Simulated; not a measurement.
The system is SiC.

```
Si C
1.0
     0.00000    2.41751    2.41751
     2.41751    0.00000    2.41751
     2.41751    2.41751    0.00000
Si C
1 1
Direct
  0.00000 0.00000 0.00000
  0.50000 0.50000 0.50000
```

The cell was built by a generator and needn't be a form met in nature.

| Quantity | Value |
| --- | --- |
| Program | unnamed code |
| Task | relaxation of cell and atoms |
| Functional | RPBE |
| Potentials or basis | built-in PAW |
| Cutoff | 420 eV (not typed: the program's choice for these potentials) |
| k mesh | 10 × 10 × 10 |
| Occupations | fermi-dirac, width 0.05 eV |
| Spin | no spin polarisation |

At the start: volume 14.13 Å³/atom.

Problem. How do energy, volume and symmetry change on relaxing?

Solution. It ends after 10 steps and the volume is 8.50 Å³/atom (-39.8 %); space group Fm-3m (No. 225, to 0.05 Å).

Step by step:
```
step  energy change (eV)  largest force (eV/Å)  volume (Å³)
   1              0.0000                0.0000        28.26
   2             -0.9120                0.0000        24.32
   3             -1.6755                0.0000        20.77
   4             -2.1056                0.0000        17.58
   5             -2.1189                0.0000        17.07
   6             -2.1190                0.0000        17.02
   7             -2.1190                0.0000        17.02
   8             -2.1167                0.0000        17.02
   9             -2.1168                0.0000        17.00
  10             -2.1168                0.0000        17.00
```

Final structure:
```
Si C
1.0
     0.00000    2.04091    2.04091
     2.04091    0.00000    2.04091
     2.04091    2.04091    0.00000
Si C
1 1
Direct
  0.00000 0.00000 0.00000
  0.50000 0.50000 0.50000
```

Caveat: the volume moved by over 15 %; the plane-wave basis is chosen anew once the cell has moved, so the energies of steps on either side of that aren't comparable; the PAW data sets come from PBE, with cores solved anew for the run's functional, which leaves a small shift of forces and pressure.

Run time: the RPBE cell relaxation behind this (2 atoms in its input) took 4.1 s of wall time on 2 threads of Arm Neoverse V2, with a peak memory of 0.28 GiB. The command was `dft run input.yaml --threads 2 --pin off --max-ram 5632MiB --backend cpu --events-out ev --progress --plain --runs-dir out`. The host was shared, so the time is rough. The program was a development build.
